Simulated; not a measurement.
Method: DFT PBE, scalar-relativistic, plane waves, PAW. All cells share a 420 eV cutoff and Γ-centred k meshes spaced at most about 0.3 Å⁻¹ (about 0.25 or finer for metals, 2π included). No spin polarisation in the final relaxations.

All energies are static (0 K, no zero-point motion).

Compare these two cells of MgCdTe₂, each relaxed at this level.

A.

```
Mg Cd Te
1.0
     4.64446    0.00000    0.00000
    -2.32223    4.02222    0.00000
     0.00000    0.00000    7.57594
Mg Cd Te
1 1 2
Direct
  0.66667 0.33333 0.49474
  0.33333 0.66667 0.99939
  0.33333 0.66667 0.37765
  0.66667 0.33333 0.86821
```

B.

```
Mg Cd Te
1.0
     4.30630    0.00000    0.00000
    -2.15315    3.72937    0.00000
     0.00000    0.00000    6.95752
Mg Cd Te
1 1 2
Direct
  0.00000 0.00000 0.50000
  0.00000 0.00000 0.00000
  0.33333 0.66667 0.25763
  0.66667 0.33333 0.74237
```

Question: Which would you expect to be lower, and how large is the difference?

Answer: A is lower, by 132 meV/atom. A has Mg and Cd ordered on wurtzite sites, space group P3m1 (No. 156), 35.4 Å³/atom and a gap of 1.25 eV on its mesh; B has Mg and Cd ordered on nickel arsenide sites, space group P-3m1 (No. 164), 27.9 Å³/atom and no gap. Counting Te atoms around Cd and Mg (those within 1.25 times the shortest such distance or 1.15 times the sum of covalent radii, 1.27 where that leaves under three), A has Mg 4, Cd 4 and B has Mg 6, Cd 6. The lower one is the more open, so pressure narrows the difference. In A, Mg has 4 Te at 2.82–2.83 Å; Cd is surrounded by 4 Te at 2.86–2.87 Å; Te on its first site has 3 Mg at 2.82 Å and 1 Cd at 2.87 Å; 1 more site not described. In B, Mg is surrounded by 6 Te at 3.00 Å and 2 Cd at 3.48 Å; around Cd lie 6 Te at 3.07 Å and 2 Mg at 3.48 Å; Te has 3 Mg at 3.00 Å and 3 Cd at 3.07 Å. Both come from invented guesses.

These runs have no spin–orbit coupling, which can matter for Te. Kohn–Sham gaps at this level usually fall short of measured ones. The missing spin–orbit coupling can work the other way here. The zero gap of P-3m1 may come from the functional, which often closes small gaps, or the cell may be a true semimetal. Cells relaxed within their symmetry can be saddle points.

Run times: of two of the runs behind this (PBE cell relaxation; inputs of 4 atoms), the shorter needed 23 s of wall time and the longer 79 s, on one thread of Intel Xeon 6975P-C (Granite Rapids). Launch command: `dft run input.yaml --threads 1 --pin off --max-ram 2560MiB --backend cpu --events-out ev --progress --plain --runs-dir out`. The hosts were shared, and the program was a development build.
